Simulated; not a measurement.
Single point with PBE, collinear spin. Cutoff 420 eV, PAW datasets, 5×5×5 Γ-centred k mesh, fermi-dirac filling (width 0.0619 eV).

Computed maps in the lattice plane spanned by b (left to right, 5.38 Å, 16 points from zero) and c (bottom to top, 5.38 Å, 16 points from zero), 90° apart, at height 0.000 along a. The fields are smooth PAW ones with compensation charges, not the true ones near nuclei.

Valence density. Digits on a logarithmic scale: 0 up to 0.03 e/Å³, each further digit a factor of 1.6, 9 from 1.3 e/Å³ up:
```
9995578878875599
9964467888764469
5543345676543345
5543223444322345
7764211222112467
8875310000013578
7886420000024688
2787420000024787
7886420000024688
8875310000013578
7764211222112467
5543223444322345
5543345676543345
9964467888764469
9995578878875599
9995578727875599
```

Spin density. Ten even steps from '0' (-0.03 e/Å³) to '9' (3.52 e/Å³):
```
5300000000000003
0000000000000000
0000000000000000
0000000000000000
0000000000000000
0000000000000000
0000000000000000
0000000000000000
0000000000000000
0000000000000000
0000000000000000
0000000000000000
0000000000000000
0000000000000000
5300000000000003
9500000000000005
```

Q: The cell is RbVBr₃. Which atoms lie within 0.2 Å of this plane, and where (fractions of b and c)?

A: V at (0.00, 0.00), Br at (0.50, 0.00), Br at (0.00, 0.50). The whole cell:
```
V Br Rb
1.0
     5.38198    0.00000    0.00000
     0.00000    5.38198    0.00000
     0.00000    0.00000    5.38198
V Br Rb
1 3 1
Direct
  0.00000 0.00000 0.00000
  0.50000 0.00000 0.00000
  0.00000 0.50000 0.00000
  0.00000 0.00000 0.50000
  0.50000 0.50000 0.50000
```

Magnetic state (reached from a saved solution, and it need not be the lowest): V1 up.

Origin: a known structure type with other elements, at an estimated volume, so it need not be a known compound.

The run behind this (5 atoms in its input) needed 50 s (wall time) on one thread (processor not recorded). The program was a development build.
